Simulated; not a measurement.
**Charge transition levels of Co started on a Mg site in rocksalt MgO**

Supercell of 64 atoms (a = 8.429 Å, b = 8.429 Å, c = 8.429 Å, α = 90.00°, β = 90.00°, γ = 90.00°), the single k point (¼, ¼, ¼) without its symmetry partners, the program with PAW and plane waves, without spin–orbit coupling. Each charge state was relaxed with PBEsol; where several starts ran, each row takes the lowest. The valence top and gap of the host come from its small cell on a dense mesh, with the band extrema sought between the mesh points, lined up by the mean potential. Energies hold the monopole and alignment terms (assumed dielectric constant 9.8) and put the Fermi level at the host's valence top.

PBEsol (host gap 4.62 eV):

| charge | energy less that of q = +1 (eV) | moment (μB) | nearest atoms to the placed atom or the middle of the vacant sites (Å) |
| --- | --- | --- | --- |
| +1 | 0.000 | 0 (no spin) | O 1.99, O 1.99, O 1.99, O 1.99, O 1.99, O 1.99 |
| 0 | 1.859 | 3.0 | O 2.12, O 2.12, O 2.12, O 2.12, O 2.12, O 2.12 |
| −1 | 5.308 | 2.0 | O 2.20, O 2.20, O 2.20, O 2.20, O 2.20, O 2.20 |

Q: Where do the PBEsol transition levels lie? A level (q/q′) is [E(q′) − E(q)]/(q − q′).

A: Among the charges computed, from the valence top: (+1/0) at 1.86 eV; (0/−1) at 3.45 eV.

Each state relaxed from few starts and may have missed a lower structure; the structure can change with the charge, also beyond the atoms listed.

Cobalt acts as both a deep donor and a deep acceptor here, with the neutral centre lowest among the computed charges for Fermi levels between 1.86 and 3.45 eV. The neutral moment fits high-spin Co²⁺ (d⁷), and that of the negative state suggests Co⁺ (d⁸) rather than an electron in the conduction band.

The Co–O bonds lengthen as electrons are added, but probably for different reasons in each step. Going from a closed-shell Co³⁺ to high-spin Co²⁺ fills σ-antibonding e_g orbitals, whereas the next electron enters the largely nonbonding t₂g set, so the further expansion mainly reflects weaker attraction between cobalt and oxygen.

The zero moment of the positive state is imposed, so it is no evidence for low-spin Co³⁺. A lower-lying high-spin solution would push the donor level up and narrow the neutral range. The host gap is also far below the measured one, as expected of a semilocal functional, which leaves the acceptor level's depth below the conduction band uncertain.

Wall times, where recorded: PBEsol single point (5 runs, 2 to 64 atoms), 0.5 to 16 s each on 2 to 8 threads, plus one NVIDIA GB300 GPU for 2 of the runs; PBEsol relaxation (3 runs, 64 atoms), 4.6 to 6.5 s each on one NVIDIA GB200 GPU, with 8 threads. They ran on 2 to 8 threads of Arm Neoverse V2 (where recorded), plus one NVIDIA GB200 or GB300 GPU for 5 of the runs. The times give a sense of scale, and aren't a controlled comparison. Some machines were shared with other jobs. The program was a development build.
